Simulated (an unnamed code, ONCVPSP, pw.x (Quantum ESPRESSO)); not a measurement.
**What a changed setting does to a pw.x run (bcc F)**

Potential: optimised norm-conserving Vanderbilt (ONCV), ONCVPSP 4.0.1, LDA (Perdew-Wang 92); core [He], reference 2s2 2p3; waves: 2s: rc 0.60 bohr, ncon 3, nbas 7, qcut 12.8 1/bohr, 2 projectors, debl 1.6 Ha; 2p: rc 1.40 bohr, ncon 3, nbas 7, qcut 10.3 1/bohr, 2 projectors, debl 3.7 Ha; d scattering state at 0.15 Ha: rc 1.10 bohr, ncon 4, nbas 8, qcut 8.7 1/bohr, 2 projectors, debl 3.8 Ha; local part: polynomial inside 0.50 bohr (lpopt 5, dvloc0 2 Ha); core correction: none. In the s channel the program set the typed energies aside and used -2.485, 0.250 Ha.

The reference run (k-mesh 18³, cutoffs 170/680 Ry, Fermi–Dirac 0.01 Ry, mixing_beta 0.4, conv_thr 1e-9, no spin) gives -1.50 GPa at 8.515 Å³/atom, where all-electron LAPW gives -0.20 GPa. This run, with its own iteration cap, changes input_dft to sla+noc, a wrong or extreme entry chosen on purpose.

```
&control
  calculation='scf', prefix='x', pseudo_dir='./', outdir='./tmp', tstress=.true., disk_io='none'
/
&system
  ibrav=0, nat=1, ntyp=1, ecutwfc=170, ecutrho=680, nbnd=11,
  occupations='smearing', smearing='fd', degauss=0.01, input_dft='sla+noc'
/
&electrons
  conv_thr=1e-09, mixing_beta=0.4, electron_maxstep=70
/
ATOMIC_SPECIES
F 1.0 F.UPF
CELL_PARAMETERS angstrom
  -1.28639661 1.28639661 1.28639661
  1.28639661 -1.28639661 1.28639661
  1.28639661 1.28639661 -1.28639661
ATOMIC_POSITIONS crystal
F 0.0000 0.0000 0.0000
K_POINTS automatic
18 18 18 0 0 0
```

```bash
pw.x < F.scf.in > F.scf.out
```

**Question.** How does the run end?

**Answer.** It converges in 8 iterations; the free energy moves by +11.99 eV/atom and the pressure by +6.19 GPa. The functional is no longer that of the file, so the result is not meaningful.

```
Exchange-correlation= SLA+NOC
     Message from routine setup:
     using ibrav=0 with symmetry is DISCOURAGED, use correct ibrav instead
     lattice parameter (alat)  =       4.2105  a.u.
     unit-cell volume          =      57.4621 (a.u.)^3
     number of electrons       =         7.00
     number of Kohn-Sham states=           11
     kinetic-energy cutoff     =     170.0000  Ry
     charge density cutoff     =     680.0000  Ry
     scf convergence threshold =      1.0E-09
     Exchange-correlation= SLA+NOC
     number of k points=   195  Fermi-Dirac smearing, width (Ry)=  0.0100
     iteration #  1     ecut=   170.00 Ry     beta= 0.40
     total energy              =     -46.72500004 Ry
     estimated scf accuracy    <       1.93618578 Ry
     iteration #  2     ecut=   170.00 Ry     beta= 0.40
     total energy              =     -46.91042444 Ry
     estimated scf accuracy    <       0.08529521 Ry
     iteration #  3     ecut=   170.00 Ry     beta= 0.40
     total energy              =     -46.93000000 Ry
     estimated scf accuracy    <       0.00003008 Ry
     iteration #  4     ecut=   170.00 Ry     beta= 0.40
     total energy              =     -46.93015379 Ry
     estimated scf accuracy    <       0.00001608 Ry
     iteration #  5     ecut=   170.00 Ry     beta= 0.40
     total energy              =     -46.93015526 Ry
     estimated scf accuracy    <       0.00000153 Ry
     iteration #  6     ecut=   170.00 Ry     beta= 0.40
     total energy              =     -46.93015529 Ry
     estimated scf accuracy    <       0.00000011 Ry
     iteration #  7     ecut=   170.00 Ry     beta= 0.40
     total energy              =     -46.93015529 Ry
     estimated scf accuracy    <          9.8E-09 Ry
     iteration #  8     ecut=   170.00 Ry     beta= 0.40
     the Fermi energy is     2.4339 ev
!    total energy              =     -46.93015529 Ry
     estimated scf accuracy    <          9.2E-10 Ry
     smearing contrib. (-TS)   =      -0.00859077 Ry
     The total energy is F=E-TS. E is the sum of the following terms:
     one-electron contribution =     -12.77795248 Ry
     hartree contribution      =      10.41921352 Ry
     xc contribution           =      -7.88511273 Ry
     ewald contribution        =     -36.67771284 Ry
     convergence has been achieved in   8 iterations
          total   stress  (Ry/bohr**3)                   (kbar)     P=       46.86
     Message from routine punch:
     Nothing written, as per user request (disk_io='none')
```

The run took about 26 s on one core of a shared server CPU.

The version of Quantum ESPRESSO was 7.5.
